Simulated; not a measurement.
Method: DFT PBE, scalar-relativistic, plane waves, PAW. Settings: cutoff 420 eV, Γ-centred meshes spaced at most about 0.3 Å⁻¹ (2π included), Gaussian smearing. No spin polarisation.

Temperature and zero-point effects are left out.

Compare these two cells of Sn3Se2S, each relaxed at this level.

A.

```cif
data_structure
_symmetry_space_group_name_H-M 'P-3m1'
_symmetry_Int_Tables_number 164
_cell_length_a 4.2375
_cell_length_b 4.2375
_cell_length_c 10.3723
_cell_angle_alpha 90.000
_cell_angle_beta 90.000
_cell_angle_gamma 120.000
_cell_volume 161.30
loop_
_atom_site_label
_atom_site_type_symbol
_atom_site_symmetry_multiplicity
_atom_site_Wyckoff_symbol
_atom_site_fract_x
_atom_site_fract_y
_atom_site_fract_z
_atom_site_occupancy
Sn1 Sn 1 a 0.00000 0.00000 0.00000 1
Sn2 Sn 2 d 0.33333 0.66667 0.65773 1
Se1 Se 2 d 0.66667 0.33333 0.82891 1
S1 S 1 b 0.00000 0.00000 0.50000 1
```

B.

```cif
data_structure
_symmetry_space_group_name_H-M 'I4/mmm'
_symmetry_Int_Tables_number 139
_cell_length_a 4.2414
_cell_length_b 4.2414
_cell_length_c 17.9698
_cell_angle_alpha 90.000
_cell_angle_beta 90.000
_cell_angle_gamma 90.000
_cell_volume 323.27
loop_
_atom_site_label
_atom_site_type_symbol
_atom_site_symmetry_multiplicity
_atom_site_Wyckoff_symbol
_atom_site_fract_x
_atom_site_fract_y
_atom_site_fract_z
_atom_site_occupancy
Sn1 Sn 2 a 0.00000 0.00000 0.00000 1
Sn2 Sn 4 e 0.00000 0.00000 0.33748 1
Se1 Se 4 e 0.50000 0.50000 0.33320 1
S1 S 2 b 0.50000 0.50000 0.00000 1
```

Problem. Which placement of the atoms is lower in energy, and by how much?

Solution. A is lower, by 5 meV/atom. The two share one framework of sites and differ in which element sits where. A has Se and S ordered on rock salt sites, space group P-3m1 (No. 164), 26.9 Å³/atom and a gap of 0.41 eV on its mesh; B has Se and S ordered on rock salt sites, space group I4/mmm (No. 139), 26.9 Å³/atom and a gap of 0.14 eV. Counting S or Se atoms around Sn (for each partner element, those within 1.25 times its shortest distance or 1.15 times the sum of covalent radii, where it is the nearest in units of that sum or under 1.3), A and B both have Sn 6. In A, Sn on a site of symmetry -3m has 6 Se at 3.02 Å; around Se lie 6 Sn at 3.02 Å; around S lie 6 Sn at 2.94 Å; 1 more site not described. In B, around Sn on a site of symmetry 4/mmm lie 2 Se at 3.00 Å and 4 S at 3.00 Å; Se is surrounded by 6 Sn at 3.00–3.07 Å; around S lie 6 Sn at 2.92–3.00 Å; 1 more site not described. Both come from invented guesses. The lowest form computed isn't among them: it has space group Cmcm (No. 63), 26.9 Å³/atom and lies 5 meV/atom below the best shown.

Kohn–Sham gaps at this level usually fall short of measured ones. Cells relaxed within their symmetry can be saddle points.
